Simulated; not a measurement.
The numbers come from plane-wave PAW DFT: r2SCAN, no spin polarisation, 500 eV, 3×3×3 (shifted by 0, 0, 0.5 steps) k points, fermi-dirac occupations (width 0.1 eV). Nothing was relaxed.

Computed maps in the lattice plane spanned by a (left to right, 6.45 Å, 20 points from zero) and b (bottom to top, 6.69 Å, 20 points from zero), 91° apart, at height 0.465 along c. The fields are smooth PAW ones with compensation charges, not the true ones near nuclei.

Valence density. Digits on a logarithmic scale: 0 up to 0.03 e/Å³, each further digit a factor of 1.6, 9 from 1.3 e/Å³ up:
```
54323567876545689986
53224678888656999997
53234688578767999998
53234688688767999998
42224688888656899996
32123567876545688865
21112355554323455543
11001233332111233332
00000112211000011111
00000001100000000000
00000001110000000000
11000011111000001122
43210011111000012344
65421111111000124566
87643552110000235788
88757997100000246887
88759998200000257874
88755994211001357887
87643334432212356788
65433355654333467777
```

ELF. Ten even steps from '0' (0.01) to '9' (0.99):
```
43102689988523443333
21004788778733421133
21015773027743311024
21015773027743410034
20015787678633432243
10003678887523454432
00002467776311343221
00000123332000111100
00000000000000000000
00000000000000000000
00000000000000000000
11000000000000000111
54200000000000013556
77620000000000036788
88830110000000268888
68821994000000378862
38923997000000368820
68830770010000257752
88830001564100135777
76510268887311233467
```

Problem. The cell is Li3YCo2Bi2S8. Which atoms lie within 0.2 Å of this plane, and where (fractions of a and b)?

Solution. Li at (0.27, 0.16), Bi at (0.81, 0.83), S at (0.40, 0.82), S at (0.95, 0.15). The whole cell:
```
CELL_PARAMETERS angstrom
6.44866 -0.03578 0.00168
-0.03790 6.68882 0.10612
0.00379 0.12542 8.12707
ATOMIC_POSITIONS crystal
Li 0.27248 0.16112 0.46477
Li 0.79823 0.82511 0.93039
Y 0.29684 0.68607 0.22033
Li 0.83080 0.33996 0.68046
Co 0.77964 0.34245 0.19305
Co 0.30426 0.64597 0.70598
Bi 0.31764 0.18052 0.96833
Bi 0.80957 0.83024 0.47708
S 0.46306 0.35298 0.19629
S 0.91534 0.65060 0.69064
S 0.91344 0.15665 0.94466
S 0.40227 0.82493 0.47800
S 0.41206 0.83803 0.94015
S 0.94925 0.15190 0.44868
S 0.42301 0.37250 0.68847
S 0.91439 0.66181 0.20383
```

Origin: a cell with a point defect, so it need not be a known compound. Caveats: no spin polarisation, so a magnetic state may lie lower; the k mesh is coarse if the cell is a metal; atoms or cell far from equilibrium.

Time and hardware: the run behind this (16 atoms in its input) took 2.7 min (wall time) on 2 threads (processor not recorded). The program was a development build.
